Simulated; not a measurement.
Computed with DFT PBE, scalar-relativistic, plane waves, PAW. Settings: cutoff 420 eV, Γ-centred meshes spaced at most about 0.3 Å⁻¹, and about 0.25 Å⁻¹ or finer for metals (2π included), Gaussian smearing. No spin polarisation.

These are static total energies at zero pressure.

Task: Which of these relaxed structures of Cd₄TeO₃ is the lowest in energy?
A.

```
Cd Te O
1.0
    -2.82079    2.82079    5.08478
     2.82079   -2.82079    5.08478
     2.82079    2.82079   -5.08478
Cd Te O
4 1 3
Direct
  0.55934 0.14557 0.00000
  0.14557 0.55934 0.00000
  0.44066 0.44066 0.58623
  0.85443 0.85443 0.41377
  0.00000 0.00000 0.00000
  0.50000 0.50000 0.00000
  0.75000 0.25000 0.50000
  0.25000 0.75000 0.50000
```

B.

```
Cd Te O
1.0
     3.82761    0.00000    0.00000
    -1.91380    3.31480    0.00000
     0.00000    0.00000   12.93254
Cd Te O
4 1 3
Cartesian
  0.0000 2.2099 5.9517
  0.0000 2.2099 11.4221
  0.0000 0.0000 8.6551
  0.0000 0.0000 3.2538
  0.0000 0.0000 0.2306
  0.0000 2.2099 3.6886
  0.0000 2.2099 9.2598
  0.0000 0.0000 6.4233
```

Result: A. The other, B, lies 25 meV/atom higher. Forms: A I-42m; B P3m1. Counting O or Te atoms around Cd (for each partner element, those within 1.25 times its shortest distance or 1.15 times the sum of covalent radii, where it is the nearest in units of that sum or under 1.3): A has Cd 4; B has Cd 4. Both come from invented guesses.

The k mesh leaves some 4 meV/atom of noise in the energy of each metallic cell. Spin–orbit coupling, which can matter for Te, is left out. Cells relaxed within their symmetry can be saddle points. Some candidate types were left out of the draw beforehand, so a known form may be missing.
